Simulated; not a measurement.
**TlAgF2: stable or not**

The structure comes from a generated guess, relaxed at this level; another structure or a mixture of phases may lie lower.

Computed with an electronic-structure code, DFT PBE, scalar-relativistic, plane waves, PAW. Cutoff 420 eV, Γ-centred 9×9×6 mesh (4-atom cell), Gaussian smearing of 0.02 eV, no spin polarisation.

```
Tl Ag F
1.0
     3.77077    0.00000    0.00000
    -1.88539    3.26559    0.00000
     0.00000    0.00000    6.19108
Tl Ag F
1 1 2
Direct
  0.00000 0.00000 0.50000
  0.00000 0.00000 0.00000
  0.33333 0.66667 0.21414
  0.66667 0.33333 0.78586
```

The zero of energy is the elements' standard structures at the same level (F₂ as a molecule); no fitted shifts are applied.

**Question.** These tests were run: energy against the elements; phonons on a 2×2×1 q mesh. What do they show?

**Answer.**

```
                       test                            result
energy against the elements                    −1.288 eV/atom
  phonons on a 2×2×1 q mesh  imaginary modes down to 28i cm⁻¹
```

It fails one test: phonons on a 2×2×1 q mesh. So it isn't even a local minimum.

Spin–orbit coupling, which can matter for Tl, is left out. The run for the phonons used a 10×10×6 k mesh.

Wall times, where recorded: PBE single point (4 atoms), 1.1 s; PBE cell relaxation (2 runs, 4 atoms), 13 to 23 s each; PBE phonon run, 8.6 min. They ran on one thread of Intel Xeon 6975P-C (Granite Rapids). This isn't a like-for-like benchmark. The hosts were shared, so the times are rough. The program was a development build.
